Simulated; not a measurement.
## What a trial cell of BeTe4 relaxes into

Computed with DFT PBE, scalar-relativistic, plane waves, PAW. Cutoff 420 eV, Gaussian smearing, Γ-centred meshes. Cell and atoms relax first on a coarse mesh, the cell is then made exact in the group found at 0.06 to 0.08 Å, and last on a converged mesh; the steps can't lower the symmetry of their start. No spin polarisation.

The guess for BeTe4 was proposed by analogy with related compounds (C2, No. 5). Its size is a guess.

Space group C2 (No. 5). a = 5.730 Å, b = 5.730 Å, c = 8.440 Å, α = 90.00°, β = 90.00°, γ = 90.00°
```tsv
atom	site	symmetry	x	y	z
Be	2a	2	0.0000	0.0000	0.0000
Te	4c	1	0.2500	0.2500	0.8330
Te	4c	1	0.6800	0.0920	0.6090
```

Energies over the elements count from the elements' standard structures at the same level, with no fitted energy shifts.

Q: Describe the relaxed structure.

A: The symmetry stays C2 (No. 5). The volume per atom grows by 8.6 %, from 27.7 to 30.1 Å³. The shortest distance goes from 2.47 Å (Be–Te) to 2.50 Å (Be–Te). Conventional cell: a = 6.671 Å, b = 5.156 Å, c = 9.039 Å, β = 104.4°. Be has 4 Te at 2.50 Å; Te on its first site is surrounded by 2 Be at 2.50 Å and 1 Te at 2.96 Å; Te on its second site has 1 Te at 2.73 Å and 1 Te at 2.96 Å.

Space group C2 (No. 5). a = 6.671 Å, b = 5.156 Å, c = 9.039 Å, α = 90.00°, β = 104.45°, γ = 90.00°
```tsv
atom	site	symmetry	x	y	z
Be	2a	2	0.0000	0.0268	0.0000
Te	4c	1	0.7329	0.7209	0.8515
Te	4c	1	0.1882	0.6077	0.6034
```

Q: How does it come out in energy, and is it a metal?

A:

* Energy over the elements: +0.06 eV/atom
* Gap on the 10×10×4 mesh of the 5-atom cell: 0 eV (the bands overlap slightly)

A positive value: parting into the elements would lower its energy.

The last run used Gaussian smearing of 0.01 eV. These runs have no spin–orbit coupling, which can matter for Te. The zero gap may come from the functional, which often closes small gaps, or the cell may be a true semimetal. The reference form of Te is held partly by dispersion forces, which this level lacks. Symmetry constrained the relaxation, so the result can be a saddle point. Another cell of the same search, in R3m, lies 67 meV/atom lower, so this cell isn't the stable form at this level.

Run times: 3 of the runs behind this (PBE cell relaxation; inputs of 5 atoms) needed 82 s to 13 min of wall time each, on one thread of Intel Xeon at 2.7 GHz. Launch command: `dft run input.yaml --threads 1 --pin off --max-ram 2560MiB --backend cpu --events-out ev --progress --plain --runs-dir out`. The hosts were shared, and the program was a development build.
